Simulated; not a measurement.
Input

```yaml
crystal:
  lattice:
    - [-2.4455159034, 2.4455159034, 1.3352516833]
    - [2.4455159034, -2.4455159034, 1.3352516833]
    - [2.4455159034, 2.4455159034, -1.3352516833]
  atoms:
    - { symbol: Zn, position: [0.0, 0.0, 0.0] }
    - { symbol: Zn, position: [0.75, 0.25, 0.5] }
hamiltonian:
  xc: r2scan
  pseudopotentials:
    kind: paw
    paw:
      Zn: "pseudopotentials/Zn.paw"
basis:
  ecutwfc: 500
  fft_grid_basis: typed
kpoints:
  mp_grid: { grid: [13, 13, 9], shift: [0, 0, 0] }
magnetization:
  spin_polarized: false
scf:
  occupations: { method: fermi_dirac, width: 0.1 }
relax:
  max_steps: 60
  f_tol: 0.01
  cell: {}
```

Terminal output

```
Warning: crystal.symmetry: narrowed to the stabiliser of the k-point mesh — unitary ops 16 → 4; excluded 12 operations that carry a point of the 13×13×9 mesh (shift [0, 0, 0]) off the mesh (the run samples exactly the mesh kpoints.mp_grid names, as under crystal.symmetry.detect: false, and its converged state has the mesh's symmetry, not the crystal's; ε∞, the Born charges and the force constants of a linear response (`dielectric:` by the response, `phonons.method: dfpt`) are averaged over those of the crystal's operations that the state keeps within a tolerance, where `mesh_tensors`, `unaveraged_element` or `gamma_mean_max_change_ev_ang2` stands beside them; a row that `dielectric.field_direction` solves alone is averaged likewise, with nothing beside; a Γ-centred mesh of equal divisions is mapped onto itself by every operation and keeps the whole group, as does a half-shifted one under kpoints.further_shifts: images)
Engine: dft, x86_64-unknown-linux-gnu
Pseudopotentials: kind: paw
Pseudopotential: Zn, paw, valence charge 12, recommended cutoff 500 eV (meta_gga) 
Functional definition: r2SCAN
  parameter k0 = 0.174
  parameter k1 = 0.065
  parameter a1 = 4.9479
  exchange = r2scan_x(k0 = k0, k1 = k1, a1 = a1)
  correlation = r2scan_c
Crystal: 2 atoms, lattice volume = 31.942 Å³
Basis set: ecut = 500 eV, 797 PW (Γ), exchange–correlation on 120×120×120 points (64 copies of the dense FFT grid, shifted against one another)
Bands: 16, of which v1, the nominal top of the filled ones, is band 12 counted from 1 (11 counted from 0)
Symmetry: 4 space group operations
k-points: 413 of 1521
Non-local potential: Zn, projectors of the file, l = 0: 2, l = 1: 2, l = 2: 3, l = 3: 1
PAW form: soft (Blöchl's): semilocal exchange-correlation on the pseudo side does not see the compensation charge
PAW frozen core: Zn, regenerated for the run's functional (the file was generated under x = pbe(κ = 0.804, μ = 0.2195149727645171), c = pbe(β = 0.06672455060314922))
PAW one-centre angular grid: Zn, 590 points (default); XC on 261 of its mesh's 2673 points in the sphere
Initial density: superposition of atomic densities (neutral atoms: chi_scale 0, normalization atom), corrected by the library's trained network
Initial wavefunctions: pseudopotential atomic-orbital guess
Functional: x = r2scan, c = r2scan; τ floored in thin density (d = 2e-4 eV/Å³)
SCF iter   1: F=—  HF=-6650.818978 eV  |F-HF|=—  |Δ(HF+E_count)|=         —  Δρ=2.32e-2  dr2=8.80e-2  dr2_τ=1.39e-3  ethr=1.77e-3  ⟨swp⟩=5.0  Hψ=34655  notcnv=0
SCF iter   2: F=—  HF=-6650.804607 eV  |F-HF|=—  |Δ(HF+E_count)|=   1.44e-2  Δρ=1.21e-3  dr2=2.70e-4  dr2_τ=3.97e-4  ethr=3.67e-4  ⟨swp⟩=2.0  Hψ=16448  notcnv=0  defer=11
SCF iter   3: F=—  HF=-6650.800689 eV  |F-HF|=—  |Δ(HF+E_count)|=   3.92e-3  Δρ=2.40e-3  dr2=1.17e-3  dr2_τ=2.83e-6  ethr=1.13e-6  ⟨swp⟩=3.3  Hψ=15975  notcnv=0  defer=11
SCF iter   4: F=—  HF=-6650.800135 eV  |F-HF|=—  |Δ(HF+E_count)|=   5.55e-4  Δρ=1.72e-4  dr2=2.87e-6  dr2_τ=1.24e-7  ethr=1.13e-6  ⟨swp⟩=2.0  Hψ=11580  notcnv=0  defer=11
SCF iter   5: F=—  HF=-6650.800157 eV  |F-HF|=—  |Δ(HF+E_count)|=   2.17e-5  Δρ=7.20e-5  dr2=8.56e-7  dr2_τ=6.38e-9  ethr=1.20e-8  ⟨swp⟩=2.4  Hψ=13022  notcnv=0  defer=11
SCF iter   6: F=—  HF=-6650.800159 eV  |F-HF|=—  |Δ(HF+E_count)|=   2.48e-6  Δρ=2.17e-5  dr2=1.29e-7  dr2_τ=6.12e-10  ethr=3.57e-9  ⟨swp⟩=2.0  Hψ=11658  notcnv=0  defer=11
SCF iter   7: F=-6650.800159 eV  HF=-6650.800159 eV  |F-HF|=3.03e-10  |Δ(HF+E_count)|=   4.52e-7  Δρ=1.31e-6  dr2=5.91e-10  dr2_τ=1.78e-11  ethr=4.17e-10  ⟨swp⟩=4.9  Hψ=26905  notcnv=0
...
Basis set: ecut = 500 eV, 731 PW (Γ), exchange–correlation on 96×96×160 points (64 copies of the dense FFT grid, shifted against one another)
iter 1 solved again at ethr=2.09e-9 eV; its pass at ethr=3.10e-3 eV (dr2=5.02e-7 eV) is discarded
SCF iter   1: F=—  HF=-6651.318503 eV  |F-HF|=—  |Δ(HF+E_count)|=         —  Δρ=1.84e-4  dr2=3.31e-7  dr2_τ=1.56e-7  ethr=2.09e-9  ⟨swp⟩=4.1  Hψ=57440  notcnv=0
SCF iter   2: F=—  HF=-6651.318547 eV  |F-HF|=—  |Δ(HF+E_count)|=   4.37e-5  Δρ=9.20e-5  dr2=8.04e-8  dr2_τ=2.66e-7  ethr=1.38e-9  ⟨swp⟩=2.2  Hψ=11501  notcnv=0
SCF iter   3: F=—  HF=-6651.318562 eV  |F-HF|=—  |Δ(HF+E_count)|=   1.51e-5  Δρ=4.40e-6  dr2=2.75e-9  dr2_τ=3.82e-11  ethr=3.35e-10  ⟨swp⟩=2.0  Hψ=11676  notcnv=0
SCF iter   4: F=—  HF=-6651.318562 eV  |F-HF|=—  |Δ(HF+E_count)|=  5.27e-10  Δρ=1.30e-6  dr2=1.49e-10  dr2_τ=1.57e-11  ethr=1.15e-11  ⟨swp⟩=2.0  Hψ=11452  notcnv=0
SCF iter   5: F=-6651.318562 eV  HF=-6651.318562 eV  |F-HF|=9.82e-11  |Δ(HF+E_count)|=  8.21e-10  Δρ=3.45e-7  dr2=8.97e-12  dr2_τ=2.62e-12  ethr=1.00e-12  ⟨swp⟩=6.3  Hψ=34106  notcnv=0
SCF 21 converged in 5 iterations: F = -6651.318562 eV  dr2 = 8.97e-12
relax step  21: F+E_penalty+E_count = -6651.31856228 eV  Δ(F+E_penalty+E_count) = -5.959e-5 eV  max|allowed force component| = 1.475e-3 eV/Å  Δτ_max = 0.0000 Å  P = +0.013 GPa  Ω = 28.562 Å³  stress off target by 4.31e-2 GPa  SCF on the basis re-selected at this cell (its energy is not comparable with the rows above)  (5 SCF iters)
basis re-selected at this cell: Δ(F+E_penalty+E_count) = -5.959e-5 eV, ΔP = +0.003 GPa vs the last step (what re-selecting the basis moved, of the pressure what is left beyond the Pulay correction that the steps carried, after the strain that the cell walked since its last selection, with what the two solves' SCF thresholds leave and, on support functions, any second-order correction that the steps lacked; it is no measure of the basis error at this ecutwfc). The dense FFT grid was sized anew with the basis: this SCF ran on 24×24×40 points, the steps before it on 24×24×36, so part of this shift can come from that change (see relax.cell in the input reference). This SCF's stress stands 4.31e-2 GPa from its target on what of the cell is left free (relax.cell.stress_tol is 5.00e-2 GPa) and its largest allowed force component is 1.47e-3 eV/Å (relax.f_tol is 1.00e-2 eV/Å): within both
SCF converged after 5 iterations
Free energy (F): -6651.318562 eV
Harris-Foulkes:  -6651.318562 eV  (|F-HF|=9.82e-11)
Internal energy: -6651.307174 eV  (E = F + TS)
E sigma→0 (E₀):  -6651.312868 eV
Entropy (-TS):   -0.011388 eV (-5.694 meV/atom)
Fermi energy:    12.073906 eV
--- Per-component energies (eV) ---
  E_band       = 106.766677
  E_kinetic    = 261.679324
  E_local      = -2996.916710  (includes V_loc(G=0)·N_el)
  E_nonlocal   = 1227.082541
  E_hartree    = 1262.821330
  E_xc         = -249.652169
  E_vxc        = -110.300249  (∫ρ·V_xc dr)
  E_paw        = -3691.886006  (= ΣΔE_a)
  E_vpaw       = -806.863190  (= ΣTr[D̂ρ^β])
  E_aug_tail   = -0.000111  (compensation charges beyond the density's cutoff)
  E_vtau       = 6.442307  (kinetic-family band-sum trace: ∫τ·v_τ [+ j·A + Jᵃ·Aᵃ] dr)
  E_ewald      = -2464.070135
  E_core_change = -0.365237  (= ΣΔE_core)
  E_smearing   = -0.011388  (= −TS)
  E_closure    = 0.000000  (closes the sum)
  Σ components = -6651.318562   (vs F -6651.318562, Δ=0.00e0)
--- Forces (eV/Å), atoms counted from 1 ---
  atom   1  Zn    -0.00147452     0.00147452    -0.00000000
  atom   2  Zn     0.00147452    -0.00147452     0.00000000
  max |Σ_I F_I| component: 0.00e0 eV/Å
--- Stress (GPa, compression-positive) ---
        0.037142      -0.003880       0.017427
       -0.003880       0.037142       0.017427
        0.017427       0.017427      -0.035104
  P = ⅓ Tr σ = 0.0131 GPa (0.131 kbar)
--- Relaxed structure (19 steps of the walk, 17 accepted, 2 SCFs on fresh bases) ---
  F+E_penalty+E_count = -6651.31856228 eV   max|allowed force component| = 1.475e-3 eV/Å   (the final SCF, on the basis selected at the relaxed cell)
  cell:  # Å, volume = 28.5619 Å³
    - [-1.9438794994528708, 1.6264480960601555, 1.3053193044360076]
    - [1.6264480960601555, -1.9438794994528708, 1.3053193044360076]
    - [3.2937101823659485, 3.2937101823659485, -1.8866955011069784]
  atoms:
    - { symbol: Zn, position: [-0.05030036986934164, 0.05030036986934164, 1.8249544216216706e-33] }
    - { symbol: Zn, position: [0.8003003698693416, 0.1996996301306585, 0.5] }
```

Command:

```sh
dft run input.yaml --threads 1 --pin off --max-ram 3584MiB --backend cpu --events-out ev --progress --plain --runs-dir out
```

On 1 thread of Intel(R) Xeon(R) Platinum 8259CL CPU @ 2.50GHz (Skylake/Cascade Lake) (shared host) this took about 800 s of wall time and 790 s of CPU time.
